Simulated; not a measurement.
Free-standing sheet of LaSb, relaxed with PBE+D3(BJ):

```yaml
crystal:
  lattice:
    - [5.29342, 0.00000, 0.00000]
    - [-2.64671, 4.58423, 0.00000]
    - [0.00000, 0.00000, 28.00000]
  periodic: [true, true, false]
  atoms:
    - { symbol: La, position: [0.33333, 0.66667, 0.50017] }
    - { symbol: Sb, position: [0.66667, 0.33333, 0.49983] }
```

All runs: unnamed code, plane waves and PAW. First level: PBE+D3(BJ), scalar-relativistic. Plane waves to 420 eV, a k mesh through Γ of 6×6×1 on the computed 2-atom cell and Gaussian smearing (0.02 eV); no spin polarisation. The sheet is isolated along c (Coulomb cut-off).

```
Band gap on the sampled k points                  : 1.41 eV
Least direct gap                                  : 1.55 eV
Ionisation potential from the Kohn-Sham band edge : 4.01 eV (top face), 4.04 eV (bottom face)
Electron affinity from the Kohn-Sham band edge    : 2.60 eV (top face), 2.63 eV (bottom face)
```

Q: What does r2SCAN give at the same atoms (6×6×1 mesh, 500 eV)?

A: Band gap on the sampled k points 1.79 eV; least direct gap 1.79 eV (the gap is direct); ionisation potential from the Kohn-Sham band edge 4.17 eV (top face), 4.21 eV (bottom face); electron affinity from the Kohn-Sham band edge 2.38 eV (top face), 2.42 eV (bottom face).

Spin-orbit coupling is left out, which matters for the bands of heavy elements. Empty f levels come out too low without a Hubbard U and can form the conduction band's edge or flat bands above it. The sheet is a generated trial structure of the honeycomb type, which may not exist.

Wall time of the runs with 2 atoms in the input: r2SCAN single point, 20 s; PBE+D3(BJ) cell relaxation, 34 s. They ran on 2 threads of Intel Xeon 6975P-C (Granite Rapids). Launch command: `dft run input.yaml --threads 2 --pin off --max-ram 5632MiB --backend cpu --events-out ev --progress --plain --runs-dir out`. Each time covers all that its run computed. The hosts were shared, and the program was a development build.
